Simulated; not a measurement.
# Relaxing scandium (dhcp)

Level of theory: DFT, revPBE, plane waves (420 eV) with PAW, scalar-relativistic. The PAW files were generated under PBE, with cores re-solved for the functional.

k-point mesh 11×11×3, Fermi-Dirac smearing 0.1 eV, no spin polarisation. Cell and atoms relax.

Starting structure:

```
Sc
1.0
     3.28219    0.00000    0.00000
    -1.64109    2.84246    0.00000
     0.00000    0.00000   10.71962
Sc
4
Direct
  0.00000 0.00000 0.00000
  0.00000 0.00000 0.50000
  0.33333 0.66667 0.25000
  0.66667 0.33333 0.75000
```

Task: What cell does the relaxation end in?

Result: P6_3/mmc with a = 3.327 Å, c = 10.629 Å (c/a = 3.195); 25.47 Å³ per atom against 25.00 at the start (1.9 %).

Task: How much energy does the relaxation gain?

Result: 3.1 meV per atom.

Path of the relaxation (the plane waves are chosen anew near the end, which can shift the energy a little):

```tsv
step	E − E(final) (meV/atom)	V (Å³/atom)	P (GPa)	max force (eV/Å)
0	3.11	25.002	0.97	0.000
1	0.27	25.609	-0.26	0.000
2	0.09	25.490	-0.03	0.000
3	0.08	25.474	0.00	0.000
4	0.00	25.474	0.00	0.000
```

Time and hardware: the revPBE relaxation behind this (4 atoms in its input) took 9.4 s on 2 threads of Intel Xeon 6975P-C (Granite Rapids). The command was `dft run input.yaml --threads 2 --pin off --max-ram 5120MiB --backend cpu --events-out ev --progress --plain --runs-dir out`. The host was shared, so the time is rough. The program was a development build.
